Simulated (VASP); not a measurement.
Wanted: the native input for a VASP 6.6.1 run.

| Item | Value |
| --- | --- |
| Task | single point |
| Functional | PBEsol |
| Potentials or basis | VASP PAW PBE potentials, release 64 (La, S) |
| Cutoff | 520 eV |
| k mesh | 12 × 12 × 12 |
| Occupations | gaussian, width 0.05 eV |
| Spin | no spin polarisation |
| Dipole correction | no |
| Further INCAR settings | ALGO = Normal; EDIFF = 1e-06; NBANDS = 16 |

The structure of LaS lies in POSCAR:

```
LaS
1.0
    0.0000000000      2.7830832505      2.7830832505
    2.7830832505      0.0000000000      2.7830832505
    2.7830832505      2.7830832505      0.0000000000
La S
1 1
Direct
    0.0000000000      0.0000000000      0.0000000000
    0.5000000000      0.5000000000      0.5000000000
```

The cell was built by a generator and needn't be a form met in nature.

The input as run:

INCAR

```
PREC = Accurate
ENCUT = 520
EDIFF = 1E-6
ISMEAR = 0
SIGMA = 0.05
LREAL = F
LASPH = T
NELM = 100
ALGO = Normal
ISIF = 2
LWAVE = F
LCHARG = F
GGA = PS
NBANDS = 16
```

KPOINTS

```
Automatic mesh
0
Gamma
  12 12 12
```

Potentials or basis: VASP PAW PBE potentials, release 64 (La, S).

Run with:

```sh
$ cat potpaw_PBE.64/La/POTCAR potpaw_PBE.64/S/POTCAR > POTCAR
$ mpirun -np 1 vasp_std > vasp.out
```

It gave:

| Item | Value |
| --- | --- |
| Pressure | 14.9 GPa |
| Band gap on the k mesh | none (metal or under the smearing width) |

Caveat: the PAW data sets were made with another functional, which shifts forces and pressure a little.

Wall time 50 s on 1 thread of Intel(R) Xeon(R) Platinum 8488C (Sapphire Rapids) (shared host), peak memory 0.21 GiB.
